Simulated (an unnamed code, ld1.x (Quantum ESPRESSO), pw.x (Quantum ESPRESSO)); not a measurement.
Ca (Z = 20): does the RRKJ potential hold in the solid?

* Element: calcium (Ca)
* Generator: ld1.x (Quantum ESPRESSO) 7.5
* Type: norm-conserving RRKJ (Kleinman–Bylander form)
* Functional: LDA (PW92)
* Relativity: scalar-relativistic
* Frozen core: [Ar]
* Valence charge: 2
* Reference configuration: 3d0 4s1 4p1
* Partial waves: 4p (bound): rc 5.24 bohr; 3d (bound, empty): rc 3.18 bohr; 4s (bound): rc 3.12 bohr
* Local potential: the s channel
* Core correction: none

Crystal test: fcc Ca in pw.x 7.5, no spin, 11³ k-points, Fermi–Dirac smearing 0.01 Ry, cutoffs 35/140 Ry. The reference is all-electron LAPW (unnamed code) with the same functional, mesh and smearing; V0 and B0 come from Birch–Murnaghan fits to the pressures at five volumes. Errors are pseudo minus all-electron; Δ is the rms difference of the E(V) curves that follow from these fits, minima aligned, over ±6 % about the mean V0. Mesh and smearing are coarse, so the numbers serve the comparison and aren't converged zero-temperature values; the lattice is a test structure that the element need not adopt.

All-electron: a0 = 5.345 Å (V0 = 38.17 Å³/atom), B0 = 19.5 GPa.

Q: How far does the potential miss the all-electron equation of state?

A: mean pressure error (GPa): -2.62. The pressure does not cross zero within the volumes sampled, so no fit is given. The largest radius (5.24 bohr) exceeds half the bond length (3.57 bohr), so the spheres overlap, which is one possible source of error among others. This is a poor potential for the solid. Atomic configuration tests: 1 of 9 tests not solved or not reliable.

| V (Å³/atom) | P all-electron (GPa) | P pseudo (GPa) |
| --- | --- | --- |
| 36.278 | 1.07 | -2.03 |
| 37.232 | 0.50 | -2.33 |
| 38.187 | -0.01 | -2.60 |
| 39.142 | -0.47 | -2.84 |
| 40.096 | -0.89 | -3.06 |

Q: At the middle volume, how do free energy and pressure move when the wave cutoff is lowered (ecutrho kept at four times it)?

A:

```tsv
cutoff (Ry)	shift of F (meV/atom)	shift of P (GPa)
16	+7.6	-0.29
21	+1.4	-0.01
28	+0.1	-0.00
```

The run at the middle volume (56 k-points, 7 iterations) took about 4.1 s on one core of a shared host (Neoverse-V2, 192 threads, 742 GiB, load 76).
